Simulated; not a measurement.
Boltzmann transport of Ga2PN at constant τ

All numbers below come from DFT PBEsol, scalar-relativistic, plane waves, PAW. Cutoff 420 eV, 12×12×12 k-points (Γ-centred), Fermi-Dirac smearing of 0.15 eV. No spin polarisation.

Relaxed structure:
```
CELL_PARAMETERS angstrom
1.75426 1.01283 5.83517
-1.75426 1.01283 5.83517
0.00000 -2.02565 5.83517
ATOMIC_POSITIONS crystal
Ga 0.01089 0.01089 0.01089
Ga 0.48692 0.48692 0.48692
P 0.87674 0.87674 0.87674
N 0.37545 0.37545 0.37545
```

The cell was built by swapping an element in a database structure (itself possibly hypothetical) and relaxing; it need not be the stable form of this composition. In a metal these results depend on the k mesh and the smearing. Spin polarisation was left out, and a magnetic state may lie lower. A semilocal functional can close a gap that the real compound has.

Constant relaxation time and rigid bands. The levels are interpolated over the whole zone and filled by a Fermi function at the stated temperature, with the chemical potential set by the electron count. Seebeck coefficients of a few μV/K are small differences and uncertain even in sign.

Q: Give the Drude plasma energies, the density of states at the chemical potential and σ/τ at 300 K.

A:
```json
{
  "Plasma energy xx, yy, zz": "1.79, 1.79, 1.26 eV",
  "Density of states (thermally broadened)": "0.39 states/eV/cell",
  "Conductivity over τ, xx, yy, zz": "0.7, 0.7, 0.3 ×10²⁰ (Ω·m·s)⁻¹"
}
```

Q: And the Seebeck coefficient (μV/K)?

A:
```csv
T (K),Sxx,Syy,Szz
300,15.4,15.4,-24.2
600,27.6,27.6,-42.5
900,36.4,36.4,-53.8
```

Cost: 1 run of about 6.3 core-minutes, on Intel Xeon 6975P-C (Granite Rapids) (shared hosts).